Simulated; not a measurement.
# ZnPtF6: the cost of one run

Method: DFT PBE, scalar-relativistic, plane waves, PAW.

## (1) The starting structure

It takes space group R-3 (No. 148, trigonal). The conventional cell has a = 4.980 Å, b = 4.980 Å, c = 13.820 Å, α = 90.00°, β = 90.00°, γ = 120.00°. Around Zn (site symmetry -3) lie 6 F at 1.96 Å. Pt (site symmetry -3) is surrounded by 6 F at 1.89 Å. F (site symmetry 1) has 1 Pt at 1.89 Å and 1 Zn at 1.96 Å as nearest neighbours.

As a file:

```xyz
8
Lattice="2.4900 1.4376 4.6067 -2.4900 1.4376 4.6067 0.0000 -2.8752 4.6067" Properties=species:S:1:pos:R:3 pbc="T T T"
Zn    0.0000    0.0000    6.9100
Pt    0.0000    0.0000    0.0000
F    -1.0209   -1.2306    8.0386
F     1.5762   -0.2688    8.0386
F    -0.5553    1.4994    8.0386
F     1.0209    1.2306    5.7814
F    -1.5762    0.2688    5.7814
F     0.5553   -1.4994    5.7814
```

The structure comes from the Crystallography Open Database.

## (2) A first look at the start

File input.yaml:

```yaml
crystal:
  lattice:
    - [2.4899985904, 1.4376013564, 4.60667]
    - [-2.4899985904, 1.4376013564, 4.60667]
    - [0.0, -2.8752027129, 4.60667]
  atoms:
    - { symbol: Zn, position: [0.5, 0.5, 0.5] }
    - { symbol: Pt, position: [0.0, 0.0, 0.0] }
    - { symbol: F, position: [0.234, 0.644, 0.867] }
    - { symbol: F, position: [0.867, 0.234, 0.644] }
    - { symbol: F, position: [0.644, 0.867, 0.234] }
    - { symbol: F, position: [0.766, 0.356, 0.133] }
    - { symbol: F, position: [0.133, 0.766, 0.356] }
    - { symbol: F, position: [0.356, 0.133, 0.766] }
basis:
  ecutwfc: 420
kpoints:
  mp_grid: { grid: [6, 6, 6] }
hamiltonian:
  xc: pbe
scf:
  occupations: { method: gaussian, width: 0.1 }
output:
  forces: true
  stress: true
  eigenvalues: true
```

Command:

```bash
$ dft run input.yaml --threads 4 --pin off --max-ram 5120MiB --backend cpu --events-out ev --progress --plain --runs-dir out
```

Q: Estimate wall time and peak memory on 4 threads of an x86-64 CPU, shared host.

About 2.3 s, with a peak of 0.56 GiB.
